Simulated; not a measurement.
## Structure optimisation: osmium, simple cubic

Theory: DFT, RPBE, plane waves (420 eV) with PAW, scalar-relativistic. (PAW data from PBE, frozen cores regenerated.)

k-point mesh 13×13×13, Fermi-Dirac smearing 0.1 eV, no spin polarisation. Cell and atoms relax.

Starting structure:

```xyz
1
Lattice="2.4723 0.0000 0.0000 0.0000 2.4723 0.0000 0.0000 0.0000 2.4723" Properties=species:S:1:pos:R:3 pbc="T T T"
Os    0.0000    0.0000    0.0000
```

The pressure at the start is 38.5 GPa. By how much does the volume change?

From 15.11 to 16.94 Å³ per atom, 12.1 %. The final cell has a = 2.568 Å.

How much energy does the relaxation gain?

197.5 meV per atom.

Path of the relaxation (the plane waves are chosen anew near the end, which can shift the energy a little):

```csv
step,E − E(final) (meV/atom),V (Å³/atom),P (GPa),max force (eV/Å)
0,197.49,15.111,38.54,0.000
1,11.85,17.430,-6.91,0.000
2,1.20,17.033,-1.39,0.000
3,0.75,16.943,-0.03,0.000
4,0.00,16.943,-0.05,0.000
```

The RPBE relaxation behind this needed 1.7 s on 2 threads of Intel Xeon Platinum 8559C (Emerald Rapids). The host was shared, so the time is rough. The program was a development build.
